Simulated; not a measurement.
# ThAs2, settings compared

Launch command:

```bash
dft run input.yaml --threads 1 --pin off --max-ram 2560MiB --backend cpu --events-out ev --progress --plain --runs-dir out
```

input.yaml:

```yaml
crystal:
  lattice:
    - [4.14423631, -0.02662908, 0.02360697]
    - [-0.02662908, 4.00785852, -0.04036215]
    - [0.04954122, -0.08470636, 8.63302534]
  atoms:
    - { symbol: As, position: [0.004511, 0.007088, 0.993063] }
    - { symbol: As, position: [0.492859, 0.491102, 0.007734] }
    - { symbol: As, position: [0.484266, 0.007719, 0.637636] }
    - { symbol: As, position: [0.019992, 0.495693, 0.357083] }
    - { symbol: Th, position: [0.508283, 0.003385, 0.284334] }
    - { symbol: Th, position: [0.987463, 0.498964, 0.721518] }
kpoints:
  mp_grid: { grid: [4, 5, 2], shift: [0.0, 0.0, 0.5] }
magnetization:
  spin_polarized: false
scf:
  occupations: { method: fermi_dirac }
hamiltonian:
  pseudopotentials: { kind: paw }
  xc: r2scan
basis:
  ecutwfc: 500
output:
  forces: true
  stress: true
  eigenvalues: true
  write_density: true
  write_potential: true
  elf: true
  volumetric_format: npy
```

Origin of the cell: a known structure type with other elements, at an estimated volume, so it need not be a known compound.

The smearing width isn't typed, so it takes its default of 0.1 eV.

Output of this run (shortened):

```
Pseudopotentials: kind: paw
Pseudopotential: As, paw, valence charge 15, recommended cutoff 500 eV (meta_gga), As.paw
Pseudopotential: Th, paw, valence charge 12, recommended cutoff 500 eV (meta_gga), Th.paw
Functional definition: r2SCAN
  exchange = r2scan_x(k0 = k0, k1 = k1, a1 = a1)
  correlation = r2scan_c
Crystal: 6 atoms, lattice volume = 143.365 Å³
Basis set: ecut = 500 eV, 3659 PW (Γ), exchange–correlation on 128×120×256 points (64 copies of the dense FFT grid, shifted against one another)
Bands: 51, of which v1, the nominal top of the filled ones, is band 42 counted from 1 (41 counted from 0)
Symmetry: 1 space group operations
Space group: P1 (ITA 1), of the structure as read, at distance tolerance 5.2e-5 Å
[… 7 lines left out …]
Initial density: superposition of atomic densities (neutral atoms: chi_scale 0, normalization atom), corrected by the library's trained network
Functional: x = r2scan, c = r2scan; τ floored in thin density (d = 2e-4 eV/Å³)
SCF iter   1: F=—  HF=-45954.381602 eV  Δρ=9.38e-3  dr2=2.85e-1  dr2_τ=2.39e-2  defer=1
SCF iter   2: F=—  HF=-45954.518658 eV  Δρ=5.71e-3  dr2=9.48e-2  dr2_τ=2.09e-3  defer=9
SCF iter   3: F=—  HF=-45954.514850 eV  Δρ=1.98e-3  dr2=9.73e-3  dr2_τ=1.82e-4  defer=9
SCF iter   4: F=—  HF=-45954.515606 eV  Δρ=7.62e-4  dr2=9.71e-4  dr2_τ=4.49e-5  defer=9
SCF iter   5: F=—  HF=-45954.515873 eV  Δρ=2.35e-4  dr2=1.54e-4  dr2_τ=3.60e-6  defer=9
SCF iter   6: F=—  HF=-45954.515880 eV  Δρ=1.01e-4  dr2=4.81e-5  dr2_τ=4.09e-7  defer=9
SCF iter   7: F=—  HF=-45954.515877 eV  Δρ=5.93e-5  dr2=5.54e-6  dr2_τ=7.84e-8  defer=9
SCF iter   8: F=—  HF=-45954.515879 eV  Δρ=1.38e-5  dr2=7.95e-7  dr2_τ=1.05e-8  defer=9
SCF iter   9: F=-45954.515879 eV  HF=-45954.515879 eV  Δρ=4.44e-6  dr2=6.34e-8  dr2_τ=7.77e-10
SCF 1 converged in 9 iterations: F = -45954.515879 eV  dr2 = 6.34e-8
SCF converged after 9 iterations
Free energy (F): -45954.515879 eV
Harris-Foulkes:  -45954.515879 eV  (|F-HF|=2.24e-8)
Internal energy: -45954.414345 eV  (E = F + TS)
E sigma→0 (E₀):  -45954.465112 eV
Entropy (-TS):   -0.101534 eV (-16.922 meV/atom)
Fermi energy:    12.824838 eV
--- Per-component energies (eV) ---
  E_band       = -843.976290
  E_kinetic    = 867.182575
  E_local      = -7468.527322  (includes V_loc(G=0)·N_el)
  E_nonlocal   = -2367.932140
  E_hartree    = 4012.073365
  E_xc         = -1046.194258
  E_vxc        = -732.340737  (∫ρ·V_xc dr)
  E_paw        = -31540.123960  (= ΣΔE_a)
  E_vpaw       = 796.680555  (= ΣTr[D̂ρ^β])
  E_aug_tail   = -0.000024  (compensation charges beyond the density's cutoff)
  E_vtau       = 36.808820  (kinetic-family band-sum trace: ∫τ·v_τ [+ j·A + Jᵃ·Aᵃ] dr)
  E_ewald      = -8405.358548
  E_core_change = -5.534033  (= ΣΔE_core)
  E_smearing   = -0.101534  (= −TS)
  Σ components = -45954.515879   (vs F -45954.515879, Δ=0.00e0)
--- Forces (eV/Å), atoms counted from 1 ---
  atom   1  As    -0.001029     0.074581     0.628019
  atom   2  As    -0.004008    -0.031819    -0.525871
  atom   3  As     0.198144    -0.286472    -0.136911
  atom   4  As    -0.470506     0.250776     0.522292
  atom   5  Th     0.253725    -0.248768    -0.415277
  atom   6  Th     0.023674     0.241702    -0.072234
  max |Σ_I F_I| component: 1.88e-5 eV/Å
--- Stress (GPa, compression-positive) ---
        0.956977       0.910996      -0.807090
        0.910996       4.939983       0.801732
       -0.807090       0.801732      -0.078639
  P = ⅓ Tr σ = 1.9394 GPa (19.394 kbar)
```

The same input was run again with these changes:

1. `scf.occupations.method` fermi_dirac → tetrahedron_uncorrected; `accuracy` default → medium
2. `basis.ecutwfc` 500 → "44.1 Ry"; `scf.algorithm` default → density_mixing; `magnetization` { spin_polarized: false } → { spin_polarized: true } (starts: flip); typed moments: none
3. `scf.occupations.method` fermi_dirac → gaussian; `scf.occupations.width` default → 0.2; `accuracy` default → medium; `scf.algorithm` default → density_mixing
4. `kpoints.mp_grid.shift` [0.0, 0.0, 0.5] → [0.5, 0.5, 0.5]

```tsv
run	end	SCF iterations	P (GPa)	max force component (eV/Å)	moment (μB)	ΔE(σ→0) (meV/atom)
base	converged	9	1.94	0.628	–	0
1	converged	9	2.05	0.520	–	18.40
2	converged	14	1.94	0.628	0.00	-0.72
3	converged	9	1.93	0.626	–	0.61
4	converged	10	2.11	0.571	–	-4.84
```

Energies are compared only where functional, datasets, charge and starting cell are the same.

Caveats of the base run: no spin-orbit coupling, though heavy elements are present; the k mesh is coarse if the cell is a metal.

Run 2: spin is on but no moment was typed.
Run 3: wide smearing.

Time of the base run: 32 s on 1 thread of Intel(R) Xeon(R) Platinum 8488C (Sapphire Rapids), with other jobs on the host, peak memory 0.7 GiB, from the program's own first density.
